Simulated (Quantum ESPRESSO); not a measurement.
# Pd(100) under a row of overlayers, part 3 of 12

Aim: how a monolayer of each of several elements shifts the work function of Pd(100).

Quantum ESPRESSO 7.5; plane-wave DFT, PBE, GBRV ultrasoft pseudopotentials.

So far. Step 4 (Self-consistent run, clean face): Inside the slab this potential holds the local part of the pseudopotentials, which can be repulsive at the nuclei; only its value in the vacuum has a meaning of its own. Step 5 (Projections on atomic orbitals, clean face): The atomic orbitals miss 0.0 % of the occupied states; for empty states the projections can miss much more.

## (6) Relaxation with pw.x, Li overlayer

System of this step: Pd(100), 5 layers, one monolayer of Li on hollow sites. The cell holds 6 atoms: 5 Pd and 1 Li. Its edges and angles: a = 2.751 Å, b = 2.751 Å, c = 26.780 Å, α = 90.0°, β = 90.0°, γ = 90.0°. It derives from Pd. Vacuum lies along c.

Li.relax.in reads:

```
&control
  prefix = 'Li.relax'
  outdir = './out'
  pseudo_dir = './pseudo'
  nstep = 40
  forc_conv_thr = 0.001
  calculation = 'relax'
/
&system
  ibrav = 0
  nat = 6
  ntyp = 2
  ecutwfc = 40
  ecutrho = 200
  occupations = 'smearing'
  smearing = 'mv'
  degauss = 0.02
/
&electrons
  conv_thr = 1e-07
  mixing_beta = 0.4
  electron_maxstep = 120
  mixing_mode = 'local-TF'
/
&ions
/
ATOMIC_SPECIES
  Pd  106.4200  pd_pbe_v1.4.uspp.F.UPF
  Li  6.9400  li_pbe_v1.4.uspp.F.UPF
CELL_PARAMETERS angstrom
  2.75064537881567 0.00000000000000 0.00000000000000
  0.00000000000000 2.75064537881567 0.00000000000000
  0.00000000000000 0.00000000000000 26.78000000000000
ATOMIC_POSITIONS crystal
  Pd  0.000000000000 0.000000000000 0.309932785661 0 0 0
  Pd  0.500000000000 0.500000000000 0.382561613144 0 0 0
  Pd  0.000000000000 0.000000000000 0.455190440627 0 0 0
  Pd  0.500000000000 0.500000000000 0.527819268111
  Pd  0.000000000000 0.000000000000 0.600448095594
  Li  0.500000000000 0.500000000000 0.668751803978
K_POINTS automatic
  10 10 1 0 0 0
```

Run with:

```
OMP_NUM_THREADS=1 mpirun -n 4 pw.x -nk 4 -in Li.relax.in > Li.relax.out
```

The log of the run:

```text
[banner, memory and clock lines left out]
Program PWSCF v.7.5 starts
[...]
Message from routine setup:
[...]
number of electrons       =        83.00
     number of Kohn-Sham states=           50
     kinetic-energy cutoff     =      40.0000  Ry
     charge density cutoff     =     200.0000  Ry
[...]
number of k points=    21  Marzari-Vanderbilt smearing, width (Ry)=  0.0200
[...]
Dense  grid:    65367 G-vectors     FFT dimensions: (  24,  24, 240)
[...]
negative rho (up, down):  3.892E-01 0.000E+00
     Starting wfcs are   65 randomized atomic wfcs
[...]
negative rho (up, down):  7.178E-01 0.000E+00
[...]
estimated scf accuracy    <    2907.06545205 Ry
[...]
negative rho (up, down):  7.507E-01 0.000E+00
[...]
estimated scf accuracy    <      63.85699094 Ry
[...]
negative rho (up, down):  7.074E-01 0.000E+00
[...]
estimated scf accuracy    <       8.23663357 Ry
[...]
negative rho (up, down):  6.331E-01 0.000E+00
[...]
estimated scf accuracy    <       3.38081568 Ry
[...]
negative rho (up, down):  5.698E-01 0.000E+00
[...]
estimated scf accuracy    <       1.11414276 Ry
[...]
negative rho (up, down):  5.169E-01 0.000E+00
[...]
estimated scf accuracy    <       1.72177848 Ry
[...]
negative rho (up, down):  4.889E-01 0.000E+00
[...]
estimated scf accuracy    <       0.85379714 Ry
[...]
negative rho (up, down):  4.254E-01 0.000E+00
[...]
estimated scf accuracy    <       0.88369711 Ry
[...]
negative rho (up, down):  4.109E-01 0.000E+00
[...]
estimated scf accuracy    <       1.37347184 Ry
[...]
negative rho (up, down):  4.563E-01 0.000E+00
[...]
estimated scf accuracy    <       1.78801307 Ry
[...]
negative rho (up, down):  4.955E-01 0.000E+00
[...]
estimated scf accuracy    <       0.24260411 Ry
[...]
negative rho (up, down):  4.353E-01 0.000E+00
[...]
estimated scf accuracy    <       0.26449176 Ry
[...]
negative rho (up, down):  4.201E-01 0.000E+00
[...]
estimated scf accuracy    <       0.09018379 Ry
[...]
negative rho (up, down):  4.189E-01 0.000E+00
[...]
estimated scf accuracy    <       0.08802886 Ry
[...]
negative rho (up, down):  4.127E-01 0.000E+00
[...]
estimated scf accuracy    <       0.23195985 Ry
[...]
negative rho (up, down):  4.281E-01 0.000E+00
[...]
estimated scf accuracy    <       0.09026869 Ry
[...]
negative rho (up, down):  4.064E-01 0.000E+00
[...]
estimated scf accuracy    <       0.03528778 Ry
[...]
negative rho (up, down):  4.186E-01 0.000E+00
[...]
estimated scf accuracy    <       0.15880026 Ry
[...]
negative rho (up, down):  4.163E-01 0.000E+00
[...]
estimated scf accuracy    <       0.00496724 Ry
[...]
negative rho (up, down):  4.049E-01 0.000E+00
[...]
estimated scf accuracy    <       0.01183478 Ry
[...]
negative rho (up, down):  4.002E-01 0.000E+00
[...]
estimated scf accuracy    <       0.00079640 Ry
[...]
negative rho (up, down):  3.956E-01 0.000E+00
[...]
estimated scf accuracy    <       0.00028341 Ry
[...]
negative rho (up, down):  3.944E-01 0.000E+00
[...]
estimated scf accuracy    <       0.00018285 Ry
[...]
negative rho (up, down):  3.920E-01 0.000E+00
[...]
estimated scf accuracy    <       0.00004158 Ry
[...]
negative rho (up, down):  3.914E-01 0.000E+00
[...]
estimated scf accuracy    <       0.00006610 Ry
[...]
negative rho (up, down):  3.910E-01 0.000E+00
[...]
estimated scf accuracy    <       0.00000695 Ry
[...]
negative rho (up, down):  3.910E-01 0.000E+00
[...]
estimated scf accuracy    <       0.00000373 Ry
[...]
negative rho (up, down):  3.909E-01 0.000E+00
[...]
estimated scf accuracy    <       0.00000021 Ry
[...]
negative rho (up, down):  3.909E-01 0.000E+00
[...]
the Fermi energy is     4.7477 ev
!    total energy              =   -1007.95206661 Ry
     estimated scf accuracy    <       0.00000003 Ry
     smearing contrib. (-TS)   =       0.00231352 Ry
     internal energy E=F+TS    =   -1007.95438013 Ry
[...]
one-electron contribution =  -10701.71555278 Ry
     hartree contribution      =    5378.58055972 Ry
     xc contribution           =    -160.21081316 Ry
     ewald contribution        =    4475.39142609 Ry
     convergence has been achieved in  29 iterations
     negative rho (up, down):  3.909E-01 0.000E+00
[...]
Total force =     0.040781     Total SCF correction =     0.000830
[...]
negative rho (up, down):  3.899E-01 0.000E+00
[...]
negative rho (up, down):  3.899E-01 0.000E+00
[...]
estimated scf accuracy    <       0.01447364 Ry
[...]
negative rho (up, down):  3.899E-01 0.000E+00
[...]
estimated scf accuracy    <       0.00220734 Ry
[...]
negative rho (up, down):  3.899E-01 0.000E+00
[...]
estimated scf accuracy    <       0.00062413 Ry
[...]
negative rho (up, down):  3.900E-01 0.000E+00
[...]
estimated scf accuracy    <       0.00027828 Ry
[...]
negative rho (up, down):  3.900E-01 0.000E+00
[...]
estimated scf accuracy    <       0.00001674 Ry
[...]
negative rho (up, down):  3.899E-01 0.000E+00
[...]
estimated scf accuracy    <       0.00000761 Ry
[...]
negative rho (up, down):  3.899E-01 0.000E+00
[...]
estimated scf accuracy    <       0.00000064 Ry
[...]
negative rho (up, down):  3.899E-01 0.000E+00
[...]
the Fermi energy is     4.7488 ev
!    total energy              =   -1007.95358186 Ry
     estimated scf accuracy    <       0.00000009 Ry
     smearing contrib. (-TS)   =       0.00233678 Ry
     internal energy E=F+TS    =   -1007.95591864 Ry
[...]
one-electron contribution =  -10684.16947905 Ry
     hartree contribution      =    5369.85083872 Ry
     xc contribution           =    -160.21028000 Ry
     ewald contribution        =    4466.57300169 Ry
     convergence has been achieved in   8 iterations
     negative rho (up, down):  3.899E-01 0.000E+00
[...]
Total force =     0.033820     Total SCF correction =     0.000660
[...]
WARNING: bfgs curvature condition failed, Theta= 0.973
[...]
negative rho (up, down):  3.880E-01 0.000E+00
[...]
negative rho (up, down):  3.880E-01 0.000E+00
[...]
estimated scf accuracy    <       0.02713844 Ry
[...]
negative rho (up, down):  3.881E-01 0.000E+00
[...]
estimated scf accuracy    <       0.00313054 Ry
[...]
negative rho (up, down):  3.882E-01 0.000E+00
[...]
estimated scf accuracy    <       0.00136831 Ry
[...]
negative rho (up, down):  3.882E-01 0.000E+00
[...]
estimated scf accuracy    <       0.00025871 Ry
[...]
negative rho (up, down):  3.882E-01 0.000E+00
[...]
estimated scf accuracy    <       0.00001917 Ry
[...]
negative rho (up, down):  3.881E-01 0.000E+00
[...]
estimated scf accuracy    <       0.00001146 Ry
[...]
negative rho (up, down):  3.881E-01 0.000E+00
[...]
estimated scf accuracy    <       0.00000078 Ry
[...]
negative rho (up, down):  3.881E-01 0.000E+00
[...]
estimated scf accuracy    <       0.00000005 Ry
[...]
negative rho (up, down):  3.881E-01 0.000E+00
[...]
estimated scf accuracy    <       0.00000003 Ry
[...]
negative rho (up, down):  3.881E-01 0.000E+00
[...]
the Fermi energy is     4.7532 ev
!    total energy              =   -1007.95495129 Ry
     estimated scf accuracy    <          5.0E-09 Ry
     smearing contrib. (-TS)   =       0.00235382 Ry
     internal energy E=F+TS    =   -1007.95730511 Ry
[...]
one-electron contribution =  -10663.57715752 Ry
     hartree contribution      =    5359.57683868 Ry
     xc contribution           =    -160.21021860 Ry
     ewald contribution        =    4456.25323233 Ry
     convergence has been achieved in  10 iterations
     negative rho (up, down):  3.881E-01 0.000E+00
[...]
Total force =     0.027276     Total SCF correction =     0.000079
[...]
negative rho (up, down):  3.900E-01 0.000E+00
[...]
negative rho (up, down):  3.899E-01 0.000E+00
[...]
estimated scf accuracy    <       0.08629512 Ry
[...]
negative rho (up, down):  3.900E-01 0.000E+00
[...]
estimated scf accuracy    <       0.00726964 Ry
[...]
negative rho (up, down):  3.902E-01 0.000E+00
[...]
estimated scf accuracy    <       0.00728687 Ry
[...]
negative rho (up, down):  3.902E-01 0.000E+00
[...]
estimated scf accuracy    <       0.00082707 Ry
[...]
negative rho (up, down):  3.902E-01 0.000E+00
[...]
estimated scf accuracy    <       0.00017691 Ry
[...]
negative rho (up, down):  3.901E-01 0.000E+00
[...]
estimated scf accuracy    <       0.00002519 Ry
[...]
negative rho (up, down):  3.900E-01 0.000E+00
[...]
estimated scf accuracy    <       0.00000187 Ry
[...]
negative rho (up, down):  3.900E-01 0.000E+00
[...]
estimated scf accuracy    <       0.00000026 Ry
[...]
negative rho (up, down):  3.900E-01 0.000E+00
[...]
estimated scf accuracy    <       0.00000010 Ry
[...]
negative rho (up, down):  3.900E-01 0.000E+00
[...]
estimated scf accuracy    <       0.00000002 Ry
[...]
negative rho (up, down):  3.900E-01 0.000E+00
[...]
the Fermi energy is     4.7554 ev
!    total energy              =   -1007.95649379 Ry
     estimated scf accuracy    <          9.7E-09 Ry
     smearing contrib. (-TS)   =       0.00237422 Ry
     internal energy E=F+TS    =   -1007.95886801 Ry
[...]
one-electron contribution =  -10631.05245782 Ry
     hartree contribution      =    5343.35390589 Ry
     xc contribution           =    -160.21098955 Ry
     ewald contribution        =    4439.95067348 Ry
     convergence has been achieved in  11 iterations
     negative rho (up, down):  3.900E-01 0.000E+00
[...]
Total force =     0.019025     Total SCF correction =     0.000122
[...]
negative rho (up, down):  3.889E-01 0.000E+00
[...]
negative rho (up, down):  3.889E-01 0.000E+00
[...]
estimated scf accuracy    <       0.24040823 Ry
[...]
negative rho (up, down):  3.893E-01 0.000E+00
[...]
estimated scf accuracy    <       0.02171066 Ry
[...]
negative rho (up, down):  3.895E-01 0.000E+00
[...]
estimated scf accuracy    <       0.02030073 Ry
[...]
negative rho (up, down):  3.896E-01 0.000E+00
[...]
estimated scf accuracy    <       0.00189933 Ry
[...]
negative rho (up, down):  3.896E-01 0.000E+00
[...]
estimated scf accuracy    <       0.00046343 Ry
[...]
negative rho (up, down):  3.894E-01 0.000E+00
[...]
estimated scf accuracy    <       0.00004589 Ry
[...]
negative rho (up, down):  3.893E-01 0.000E+00
[...]
estimated scf accuracy    <       0.00000329 Ry
[...]
negative rho (up, down):  3.892E-01 0.000E+00
[...]
estimated scf accuracy    <       0.00000088 Ry
[...]
negative rho (up, down):  3.892E-01 0.000E+00
[...]
estimated scf accuracy    <       0.00000020 Ry
[...]
negative rho (up, down):  3.892E-01 0.000E+00
[...]
estimated scf accuracy    <       0.00000005 Ry
[...]
negative rho (up, down):  3.891E-01 0.000E+00
[...]
the Fermi energy is     4.7544 ev
!    total energy              =   -1007.95769762 Ry
     estimated scf accuracy    <          5.9E-09 Ry
     smearing contrib. (-TS)   =       0.00240366 Ry
     internal energy E=F+TS    =   -1007.96010128 Ry
[...]
one-electron contribution =  -10579.38771656 Ry
     hartree contribution      =    5317.55714960 Ry
     xc contribution           =    -160.21352361 Ry
     ewald contribution        =    4414.08398928 Ry
     convergence has been achieved in  11 iterations
     negative rho (up, down):  3.891E-01 0.000E+00
[...]
Total force =     0.012339     Total SCF correction =     0.000043
[...]
the Fermi energy is     4.7509 ev
!    total energy              =   -1007.95830841 Ry
     estimated scf accuracy    <          4.6E-10 Ry
     smearing contrib. (-TS)   =       0.00247799 Ry
     internal energy E=F+TS    =   -1007.96078640 Ry
[...]
one-electron contribution =  -10524.73927561 Ry
     hartree contribution      =    5290.25278346 Ry
     xc contribution           =    -160.20899618 Ry
     ewald contribution        =    4386.73470192 Ry
     convergence has been achieved in  12 iterations
     negative rho (up, down):  3.880E-01 0.000E+00
[...]
Total force =     0.003735     Total SCF correction =     0.000024
[...]
negative rho (up, down):  3.881E-01 0.000E+00
[...]
negative rho (up, down):  3.881E-01 0.000E+00
[...]
estimated scf accuracy    <       0.00157101 Ry
[...]
negative rho (up, down):  3.881E-01 0.000E+00
[...]
estimated scf accuracy    <       0.00089138 Ry
[...]
negative rho (up, down):  3.882E-01 0.000E+00
[...]
estimated scf accuracy    <       0.00023096 Ry
[...]
negative rho (up, down):  3.883E-01 0.000E+00
[...]
estimated scf accuracy    <       0.00002751 Ry
[...]
negative rho (up, down):  3.883E-01 0.000E+00
[...]
estimated scf accuracy    <       0.00000290 Ry
[...]
negative rho (up, down):  3.883E-01 0.000E+00
[...]
estimated scf accuracy    <       0.00000092 Ry
[...]
negative rho (up, down):  3.882E-01 0.000E+00
[...]
estimated scf accuracy    <       0.00000072 Ry
[...]
negative rho (up, down):  3.882E-01 0.000E+00
[...]
estimated scf accuracy    <       0.00000022 Ry
[...]
negative rho (up, down):  3.881E-01 0.000E+00
[...]
estimated scf accuracy    <       0.00000011 Ry
[...]
negative rho (up, down):  3.881E-01 0.000E+00
[...]
estimated scf accuracy    <       0.00000002 Ry
[...]
negative rho (up, down):  3.881E-01 0.000E+00
[...]
estimated scf accuracy    <          4.6E-09 Ry
[...]
negative rho (up, down):  3.881E-01 0.000E+00
[...]
estimated scf accuracy    <          1.3E-09 Ry
[...]
negative rho (up, down):  3.881E-01 0.000E+00
[...]
```

The job ended after 13 min (4 MPI ranks of Arm Neoverse V1, shared host; peak memory 0.66 GiB; 53 min of CPU time).

Relaxation path:

```csv
step,energy less that of the first step (eV),largest force (eV/Å)
1,0.0000,0.9541
2,-0.0206,0.7857
3,-0.0392,0.6160
4,-0.0602,0.3785
5,-0.0766,0.3144
6,-0.0795,0.2808
7,-0.0820,0.1862
8,-0.0840,0.0995
9,-0.0844,0.0817
10,-0.0846,0.0661
11,-0.0849,0.0696
12,-0.0854,0.0798
13,-0.0860,0.0839
14,-0.0868,0.0763
15,-0.0875,0.0434
16,-0.0876,0.0219
```

The atoms that moved most (Å):

```csv
atom,dx,dy,dz,length
Pd5,0.000,0.000,0.190,0.190
Pd4,0.000,0.000,0.084,0.084
Li6,0.000,0.000,0.006,0.006
```

The relaxation lowers the energy by 15 meV an atom. On the free atoms the largest force ends at 0.022 eV/Å.

This step gave:

* free energy: -13713.9741 eV
* Fermi energy: 4.746 eV

(Continued in part 4 of 12.)

[Logs are printed without paths, hosts, clocks, repeated set-up lines and the standing remarks that a program may print on its own settings, such as how far it seeks lower states.]

[Hosts, paths, dates, database ids (printed as entryN), source tags and the programs' standing remarks are cut or masked in the printed files.]

[Maps of the electrostatic potential energy from the unnamed code leave out the sawtooth potential of an applied field or a dipole correction, so their vacuum need not be flat; planar profiles and work functions include it.]
